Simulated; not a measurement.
CaSe (honeycomb monolayer) at its r2SCAN geometry, run in a plane-wave code at 4 levels of theory. All values are calculated for a non-magnetic cell, which may be hypothetical.

The LDA input:
```yaml
crystal:
  lattice:
    - [4.7667016114, 0.0, 0.0]
    - [-2.3833508057, 4.1280846878, 0.0]
    - [0.0, 0.0, 24.6]
  atoms:
    - { symbol: Ca, position: [0.3333333333, 0.6666666667, 0.333331469] }
    - { symbol: Se, position: [0.6666666667, 0.3333333333, 0.3333351977] }
  periodic: [true, true, false]
kpoints:
  mp_grid: { grid: [6, 6, 1] }
  band_path:
    path: [[0.0, 0.0, 0.0], [0.5, 0.0, 0.0], [0.3333333333, 0.3333333333, 0.0]]
    npoints: 1
hamiltonian:
  xc: lda
scf:
  occupations: { method: fixed }
  n_extra_bands: 4
output:
  forces: true
  stress: true
  eigenvalues: true
```

Main results, then, where recorded, the levels near the gap in eV from the Fermi energy (columns number the bands from 0), one row a point of the path (Γ, M, K):
```
Crystal: 2 atoms, lattice volume = 484.063 Å³
Symmetry: 12 space group operations
Space group: P-6m2 (ITA 187)
```
```
Basis set: ecut = 420 eV, 9365 PW (Γ)
k-points: 7 of 36 (time reversal used)
SCF converged after 6 iterations
Free energy (F): -7158.435096 eV
Fermi energy:    -5.417865 eV
--- 2D stress c σ (N/m, compression-positive) ---
       -0.997987       0.000000       0.000000
        0.000000      -0.997987       0.000000
        0.000000       0.000000       0.000000
  P = ½ c Tr σ = -0.9980 N/m
```
```tsv
band_10	band_11	band_12	band_13	band_14	band_15
-0.553	-0.553	-0.151	2.892	4.828	4.905
-1.266	-0.180	-0.025	4.010	4.307	4.594
-0.991	-0.573	0.000	3.739	3.998	4.393
```

LDA gives an indirect gap of 2.89 eV, from K to Γ; the least direct gap is 3.04 eV at Γ.

PBE+SOC. Against the first input these blocks differ (the band path and keys that only write files left aside):
```yaml
hamiltonian:
  xc: pbe
scf:
  occupations: { method: fixed }
  n_extra_bands: 8
magnetization:
  noncollinear: true
  spin_orbit: true
```

```
Basis set: ecut = 420 eV, 9365 PW (Γ)
k-points: 7 of 36 (time reversal used)
SCF converged after 8 iterations
Free energy (F): -7288.972935 eV
Fermi energy:    -5.151498 eV
--- 2D stress c σ (N/m, compression-positive) ---
        0.089859       0.000000       0.000000
        0.000000       0.089859       0.000000
        0.000000       0.000000       0.000000
  P = ½ c Tr σ = 0.0899 N/m
```
```tsv
band_20	band_21	band_22	band_23	band_24	band_25	band_26	band_27	band_28	band_29	band_30	band_31
-0.700	-0.700	-0.468	-0.468	-0.144	-0.144	2.981	2.981	4.722	4.722	4.943	4.943
-1.267	-1.267	-0.242	-0.242	-0.001	-0.001	4.147	4.147	4.375	4.375	4.670	4.670
-1.092	-0.895	-0.695	-0.496	-0.011	0.000	3.856	3.878	4.101	4.104	4.461	4.468
```

With PBE+SOC the valence top lies at K and the conduction bottom at Γ, 2.98 eV higher; the smallest vertical gap, at Γ, is 3.12 eV. At this geometry PBE+SOC finds +0.09 N/m, compression counted positive: its own equilibrium area is larger.

HSE06. Against the first input these blocks differ (the band path and keys that only write files left aside):
```yaml
hamiltonian:
  xc: hse06
```

```
Basis set: ecut = 420 eV, 9365 PW (Γ)
k-points: 7 of 36 (time reversal used)
Exchange kernel: α = 0.2500, screened, ω = 0.2079 Å⁻¹, Wigner–Seitz truncation, v(0) = 1046.8890 eV·Å³, q-mesh 6×6×1
hybrid outer 1: dexx = +9.277e-3 eV, tail = 4.89e-5 eV
hybrid outer 2: dexx = +7.612e-7 eV, tail = 3.05e-8 eV, Δε = 3.33e-3 eV
hybrid SCF converged: 2 outer / 12 inner (+3 warm-up)
Free energy (F): -7291.244931 eV
Fermi energy:    -5.750143 eV
--- 2D stress c σ (N/m, compression-positive) ---
        0.019690       0.000000       0.000000
        0.000000       0.019690       0.000000
        0.000000       0.000000       0.000000
  P = ½ c Tr σ = 0.0197 N/m
```
```tsv
band_10	band_11	band_12	band_13	band_14	band_15
-0.592	-0.592	-0.179	3.858	5.428	5.867
-1.363	-0.246	-0.026	5.217	5.611	5.652
-1.069	-0.666	0.000	5.037	5.281	5.715
```

With HSE06 the valence top lies at K and the conduction bottom at Γ, 3.86 eV higher; the smallest vertical gap, at Γ, is 4.04 eV. The mean stress, 0.0 N/m, is small, and the program warns that its thresholds are loose for a hybrid's stress.

HSE06+SOC. Against the first input these blocks differ (the band path and keys that only write files left aside):
```yaml
hamiltonian:
  xc: hse06
scf:
  occupations: { method: fixed }
  n_extra_bands: 8
magnetization:
  noncollinear: true
  spin_orbit: true
output:
  eigenvalues: true
```

```
Basis set: ecut = 420 eV, 9365 PW (Γ)
k-points: 7 of 36 (time reversal used)
Exchange kernel: α = 0.2500, screened, ω = 0.2079 Å⁻¹, Wigner–Seitz truncation, v(0) = 1046.8890 eV·Å³, q-mesh 6×6×1
hybrid outer 1: dexx = +9.389e-3 eV, tail = 6.58e-5 eV
hybrid outer 2: dexx = +8.336e-7 eV, tail = 1.38e-7 eV, Δε = 7.88e-3 eV
hybrid SCF converged: 2 outer / 10 inner (+5 warm-up)
Free energy (F): -7290.343323 eV
Fermi energy:    -5.725987 eV
```
```tsv
band_20	band_21	band_22	band_23	band_24	band_25	band_26	band_27	band_28	band_29	band_30	band_31
-0.765	-0.765	-0.509	-0.509	-0.170	-0.170	3.834	3.834	5.404	5.404	5.841	5.841
-1.407	-1.407	-0.304	-0.304	-0.006	-0.006	5.192	5.192	5.585	5.585	5.628	5.628
-1.212	-0.998	-0.812	-0.600	-0.010	0.000	4.996	5.028	5.254	5.257	5.684	5.695
```

HSE06+SOC gives an indirect gap of 3.83 eV, from K to Γ; the least direct gap is 4.00 eV at Γ.

Totals of different functionals, or with and without spin-orbit coupling, can't be compared.

Only the levels marked +SOC include spin-orbit coupling.

For some runs the program warns that the potential is rough where the density is thin, which bears on empty states near the vacuum.

Run times: 7 timed runs behind this (inputs of 2 atoms) needed 3.1 to 39 s of wall time each (median 11 s), on 2 threads of AMD EPYC 7R13 (Zen 3), plus one NVIDIA H100 GPU for 5 of the runs. Of these: LDA single point, 3.1 s on 2 threads; PBE band structure, 5.7 s on 2 threads; r2SCAN relaxation, 11 s on one NVIDIA H100 GPU, with 2 threads; PBE relaxation, 21 s on one NVIDIA H100 GPU, with 2 threads; HSE06 single point, 29 s on one NVIDIA H100 GPU, with 2 threads. Each time covers all that its run computed. The hosts were shared, so the times are rough. The program was a development build.
